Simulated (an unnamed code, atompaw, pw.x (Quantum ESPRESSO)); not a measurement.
## Pd: does the PAW (atompaw) potential hold in the solid?

```json
{
  "Element": "palladium",
  "Generator": "atompaw 4.2.0.5",
  "Type": "PAW",
  "Functional": "LDA (PW92)",
  "Relativity": "scalar-relativistic",
  "Frozen core": "[Ar] 3d10 4s2",
  "Valence charge": "16",
  "Reference configuration": "4p6 4d10 5s0 5p0",
  "Partial waves": "5s (bound, empty): rc 2.85 bohr; 5s channel at 0.1 Ry: rc 2.85 bohr; 4p (bound): rc 1.65 bohr; 5p (bound, empty): rc 1.65 bohr; 4d (bound): rc 2.85 bohr; 4d channel at 0.2 Ry: rc 2.05 bohr",
  "Local potential": "bessel scheme, radius 2.00 bohr",
  "Core correction": "smooth core density matched at 2.45 bohr",
  "Augmentation charge": "besselshape compensation charge, radius 2.60 bohr; PAW radius 2.85 bohr; waves and projectors: custom polynom2 7 10 vanderbiltortho"
}
```

Atomic tests: cutoffs needed: 30 Ry and 120 Ry (the cutoffs (Ry, on a coarse ladder) from which the occupation-weighted sum of valence levels, in a spherical-Bessel basis at the reference potential, stays within 10 and 1 mRy of its value at 400 Ry); ghost test: no extra level below or beside the all-electron valence levels (s, p, d, f tested) (spherical-Bessel basis up to 400 Ry, 20 bohr box); lowest eigenvalue of the overlap operator: 0.53 (d channel).

Crystal test: fcc Pd in pw.x 7.5, no spin, 15³ k-points, Fermi–Dirac smearing 0.01 Ry, cutoffs 145/900 Ry. The reference is all-electron LAPW (unnamed code) with the same functional, mesh and smearing; V0 and B0 come from Birch–Murnaghan fits to the pressures at five volumes. Errors are pseudo minus all-electron; Δ is the rms difference of the E(V) curves that follow from these fits, minima aligned, over ±6 % about the mean V0. Mesh and smearing are coarse, so the numbers serve the comparison and aren't converged zero-temperature values; the lattice is a test structure that the element need not adopt.

All-electron: a0 = 3.842 Å (V0 = 14.18 Å³/atom), B0 = 225.1 GPa.

**Question.** How far does the potential miss the all-electron equation of state?

**Answer.** mean pressure error (GPa): +5.39; a0 (Å): 3.868; a0 error (%): +0.66; B0 error (%): +8.4; Δ (meV/atom): 15.6. The largest radius (2.85 bohr) exceeds half the bond length (2.57 bohr), so the spheres overlap, which is one possible source of error among others. This is a poor potential for the solid.

| V (Å³/atom) | P all-electron (GPa) | P pseudo (GPa) |
| --- | --- | --- |
| 13.521 | 12.20 | 20.72 |
| 13.877 | 5.18 | 11.63 |
| 14.233 | -0.81 | 4.15 |
| 14.589 | -5.91 | -2.03 |
| 14.945 | -10.25 | -7.13 |

**Question.** At the middle volume, how do free energy and pressure move when the wave cutoff is lowered (ecutrho held at 900 Ry)?

**Answer.**

| cutoff (Ry) | shift of F (meV/atom) | shift of P (GPa) |
| --- | --- | --- |
| 65 | +20.5 | -0.13 |
| 87 | +12.9 | -0.12 |
| 116 | +5.6 | -0.39 |

The 8 pw.x runs together took about 6.2 min on one core of a shared server CPU.
